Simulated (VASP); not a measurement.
Input of a VASP 6.6.1 run:

The input INCAR:

```
SYSTEM = AlFe
ALGO = Normal ; DIPOL = 0.5 0.5 0.500
EDIFF = 1E-7 ; ENCUT = 520
GGA = PE ; IDIPOL = 3
ISIF = 2 ; ISMEAR = 1
KPAR = 4 ; LASPH = .TRUE.
LCHARG = .TRUE. ; LDIPOL = .TRUE.
LREAL = .FALSE. ; LVACPOTAV = .TRUE.
LVHAR = .TRUE. ; LWAVE = .FALSE.
NELM = 150 ; PREC = Accurate
SIGMA = 0.1
```

Contents of KPOINTS:

```
k-points
0
G
  13 10 1
  0 0 0
```

Contents of POSCAR:

```
AlFe                                    
1.0
    2.8682400000      0.0000000000      0.0000000000
    0.0000000000      4.0563038900      0.0000000000
    0.0000000000      0.0000000000     24.1407433200
  Fe              Al            
     6     6
Direct
     0.0000000000000000    0.0000000000000000    0.2920369454918613
     0.0000000000000000    0.5000000000000000    0.3736728583842308
     0.0000000000000000    0.0000000000000000    0.4582907658709309
     0.0000000000000000    0.5000000000000000    0.5417092341290692
     0.0000000000000000    0.0000000000000000    0.6263271416157692
     0.0000000000000000    0.5000000000000000    0.7079630545081388
     0.5000000000000000    0.5000000000000000    0.2881285976538455
     0.5000000000000000    0.0000000000000000    0.3749696040437541
     0.5000000000000000    0.5000000000000000    0.4576671641787304
     0.5000000000000000    0.0000000000000000    0.5423328358212697
     0.5000000000000000    0.5000000000000000    0.6250303959562458
     0.5000000000000000    0.0000000000000000    0.7118714023461546
```

Potentials or basis: VASP PAW PBE potentials, release 64 (Fe, Al).

Command:

```sh
$ cat potpaw_PBE.64/Fe/POTCAR potpaw_PBE.64/Al/POTCAR > POTCAR
$ mpirun -np 4 vasp_std > vasp.out
```

Q: Predict the work function of the upper face.

A: 4.68 eV.

Q: What does it give for the work function of the lower face?

A: 4.68 eV.

Q: Predict the largest force.

A: 0.010 eV/Å.

Q: Predict the band gap on the k mesh.

A: None (metal or under the smearing width).

Forces on the atoms (eV/Å):
```
Fe   0.000  0.000 -0.005
Fe   0.000  0.000 -0.006
Fe   0.000  0.000  0.010
Fe   0.000  0.000 -0.010
Fe   0.000  0.000  0.006
Fe   0.000  0.000  0.005
Al   0.000  0.000 -0.003
Al   0.000  0.000  0.007
Al   0.000  0.000  0.000
Al   0.000  0.000  0.000
Al   0.000  0.000 -0.007
Al   0.000  0.000  0.003
```

Spin polarisation is off, so any magnetic state and its effect on volume and gap are missing.

Cost: the VASP run behind this took 3.7 min of wall time on 4 MPI ranks of Intel Xeon Platinum 8488C (Sapphire Rapids). The host was shared with other jobs.
